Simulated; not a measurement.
## Structure search for MgZn3Se3S

Theory: DFT PBE, scalar-relativistic, plane waves, PAW. All cells share a 420 eV cutoff and Γ-centred k meshes spaced at most about 0.3 Å⁻¹ (2π included). No spin polarisation.

Formation energies are uncorrected and refer to the elements' standard structures at the same level.

These are static total energies at zero pressure. Larger cells and other orderings weren't all tried, so the list isn't exhaustive. Kohn–Sham gaps at this level usually fall short of measured ones. The reference forms of S and Se are held partly by dispersion forces, which this level lacks.

Invented guesses were relaxed alike, and ends that match in structure were merged. ΔE counts from the first row. Coordination counts S or Se atoms around Mg and Zn (for each partner element, those within 1.25 times its shortest distance or 1.15 times the sum of covalent radii, where it is the nearest in units of that sum or under 1.3).

| # | reached from | type and space group | atoms | Å³/atom | coordination | ΔE (meV/atom) | gap on mesh (eV) |
| --- | --- | --- | --- | --- | --- | --- | --- |
| 1 | a cell proposed by chemical analogy | P3m1 (No. 156) | 8 | 23.5 | Mg 4, Zn 4 | 0 | 1.50 |
| 2 | a cell proposed by chemical analogy | Pmm2 (No. 25) | 8 | 23.5 | Mg 4, Zn 4 | 11 | 1.51 |
| 3 | a cell proposed by chemical analogy | Pmn2_1 (No. 31) | 16 | 23.5 | Mg 4, Zn 4 | 17 | 1.68 |
| 4 | a cell proposed by chemical analogy | Pmn2_1 (No. 31) | 16 | 23.5 | Mg 4, Zn 4 | 20 | 1.66 |
| 5 | a cell proposed by chemical analogy | R3m (No. 160) | 8 | 23.5 | Mg 4, Zn 4 | 21 | 1.56 |

The lowest: Space group P3m1 (No. 156), trigonal, a = 4.049 Å, c = 13.236 Å. Mg is surrounded by 3 S at 2.46 Å and 1 Se at 2.61 Å; Zn on its first site is surrounded by 4 Se at 2.48–2.49 Å; Zn on its second site has 1 S at 2.36 Å and 3 Se at 2.48 Å; around Se on its first site lie 4 Zn at 2.48–2.49 Å; around S lie 1 Zn at 2.36 Å and 3 Mg at 2.46 Å; 3 more sites not described. Its energy over the elements is −0.885 eV/atom. A negative formation energy is needed for stability but isn't enough: competing phases decide. An observed structure of this formula, if there is one, may be missing.

```cif
data_structure
_symmetry_space_group_name_H-M 'P 1'
_symmetry_Int_Tables_number 1
_cell_length_a 4.0492
_cell_length_b 4.0492
_cell_length_c 13.2359
_cell_angle_alpha 90.000
_cell_angle_beta 90.000
_cell_angle_gamma 120.000
_cell_volume 187.94
loop_
_atom_site_label
_atom_site_type_symbol
_atom_site_fract_x
_atom_site_fract_y
_atom_site_fract_z
_atom_site_occupancy
Mg1 Mg 0.00000 0.00000 0.24052 1
Zn1 Zn 0.00000 0.00000 0.75240 1
Zn2 Zn 0.66667 0.33333 0.00427 1
Zn3 Zn 0.66667 0.33333 0.50171 1
Se1 Se 0.66667 0.33333 0.68982 1
Se2 Se 0.00000 0.00000 0.94068 1
Se3 Se 0.00000 0.00000 0.43798 1
S1 S 0.66667 0.33333 0.18262 1
```

The second: Space group Pmm2 (No. 25), orthorhombic, a = 4.039 Å, b = 4.053 Å, c = 11.461 Å. Mg is surrounded by 2 S at 2.47 Å and 2 Se at 2.57 Å; around Zn on its first site lie 4 Se at 2.48 Å; Se on its first site has 4 Zn at 2.48 Å; S is surrounded by 2 Zn at 2.40 Å and 2 Mg at 2.47 Å; 4 more sites not described. Counting S or Se atoms around Mg and Zn, the first and the second both have Mg 4, Zn 4. Cells relaxed within their symmetry can be saddle points. Some structure types and database cells were kept out of the candidates from the start, so a known form may be missing.
